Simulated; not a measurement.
Theory: DFT PBE, scalar-relativistic, plane waves, PAW. All cells share a 420 eV cutoff and Γ-centred k meshes spaced about 0.3 Å⁻¹ or finer (0.25 for metals, 2π included). No spin polarisation.

These are static total energies at zero pressure.

Two forms of GaSe4 were relaxed alike.

A.

Space group P-3m1 (No. 164). a = 3.741 Å, b = 3.741 Å, c = 9.036 Å, α = 90.00°, β = 90.00°, γ = 120.00°
| atom | site | symmetry | x | y | z |
| --- | --- | --- | --- | --- | --- |
| Ga | 1a | -3m. | 0.0000 | 0.0000 | 0.0000 |
| Se | 2d | 3m. | 0.3333 | 0.6667 | 0.8339 |
| Se | 2d | 3m. | 0.3333 | 0.6667 | 0.4066 |

B.

Space group P4/mcc (No. 124). a = 5.822 Å, b = 5.822 Å, c = 7.076 Å, α = 90.00°, β = 90.00°, γ = 90.00°
```csv
atom,site,symmetry,x,y,z
Ga,2a,422,0.0000,0.0000,0.7500
Se,8m,m..,0.3575,0.1432,0.5000
```

**Question.** Which would you expect to be lower, and how large is the difference?

**Answer.** They are level within the accuracy (4 meV/atom apart, with A the lower in these runs). A has space group P-3m1 (No. 164), 21.9 Å³/atom and no gap on its mesh; B has space group P4/mcc (No. 124), 24.0 Å³/atom and no gap. Counting Se atoms around Ga (those within 1.25 times the shortest such distance or 1.15 times the sum of covalent radii; the shortest distance is added where it is long for a bond), A has Ga 6 and B has Ga 8 from 2.9 Å. B holds Se–Se pairs (shortest 2.35 Å); in A the shortest Se–Se distance is 2.74 Å, near bonding range too. Both come from trial cells of a structure search, whose lowest cell (P-3m1, 27.3 Å³/atom) lies 140 meV/atom below the lower of the two.

For metals, differences of a few meV/atom aren't resolved. Weakly bound directions are ill-defined at this level, which has no dispersion term (P-3m1), and this can change margins and order among such cells. In P-3m1 an odd number of electrons in the primitive cell allows no gap without spin; a larger cell or a magnetic state could open one. Cells relaxed within their symmetry can be saddle points. Some candidate types were left out of the draw beforehand, so a known form may be missing.

Timing: 3 of the runs behind this (PBE cell relaxation; inputs of 5 to 10 atoms) took 2 to 4.8 min of wall time each, on one thread of Intel Xeon at 2.7 GHz. Launch command: `dft run input.yaml --threads 1 --pin off --max-ram 2560MiB --backend cpu --events-out ev --progress --plain --runs-dir out`. The hosts were shared, and the program was a development build.
